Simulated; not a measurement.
**TlCl: one input, then a changed one**

The structure comes from a relaxation in the same program, started in the rocksalt type, and has space group Fm-3m. Whether it is a known phase or the ground state wasn't checked.

First run: DFT, r2SCAN, PAW with the program's default frozen-core files, scalar-relativistic.

Command: `dft run input.yaml --threads 1 --pin off --max-ram 2048MiB --backend cpu --events-out ev --progress --plain --runs-dir out` The run took about 14 s on 1 thread of a shared machine.

```yaml
crystal:
  lattice:
    - [0.0, 3.265508143, 3.265508143]
    - [3.265508143, 0.0, 3.265508143]
    - [3.265508143, 3.265508143, 0.0]
  atoms:
    - { symbol: Tl, position: [0.0, 0.0, 0.0] }
    - { symbol: Cl, position: [0.5, 0.5, 0.5] }
kpoints:
  mp_grid: { grid: [12, 12, 12] }
  band_path:
    path:
      - [0.0, 0.0, 0.0]
      - [0.5, 0.0, 0.5]
      - [0.625, 0.25, 0.625]
      - [0.375, 0.375, 0.75]
      - [0.0, 0.0, 0.0]
      - [0.5, 0.5, 0.5]
      - [0.5, 0.25, 0.75]
      - [0.5, 0.0, 0.5]
    npoints: 5
scf:
  occupations: { method: fermi_dirac, width: 0.05 }
hamiltonian:
  xc: r2scan
  pseudopotentials: { kind: paw }
output:
  forces: true
  stress: true
  eigenvalues: true
  efg: { contact_densities: true }
```

Result: converged; pressure -0.87 GPa; gap on the k mesh 2.87 eV; 6 SCF iterations.

Spin–orbit coupling is left out, though it moves levels of the heavy atoms by tenths of an eV or more.

A second run of a changed input logged this at its end:

```
Error: inconsistent input (hamiltonian.hubbard.sites[].l, hamiltonian.hubbard.sites[].shell): the file of Cl doesn't list 4f, and it can't be added: PBE doesn't bind the shell 4f of the free atom, whose level lies at +1.14 eV. Type an atom or ion with it (hamiltonian.pseudopotentials.projection_atoms), take another file or name another shell
```

Task: What was wrong with the input?

Result: A U on a shell that isn't there, by this change (others could give a like log):
```diff
@@ -22,7 +22,9 @@
 scf:
   occupations: { method: fermi_dirac, width: 0.05 }
+  max_iter: 80
 hamiltonian:
   xc: r2scan
   pseudopotentials: { kind: paw }
+  hubbard: { sites: [{ species: Cl, l: f, u_eff: 4.0 }] }
 output:
   forces: true
```
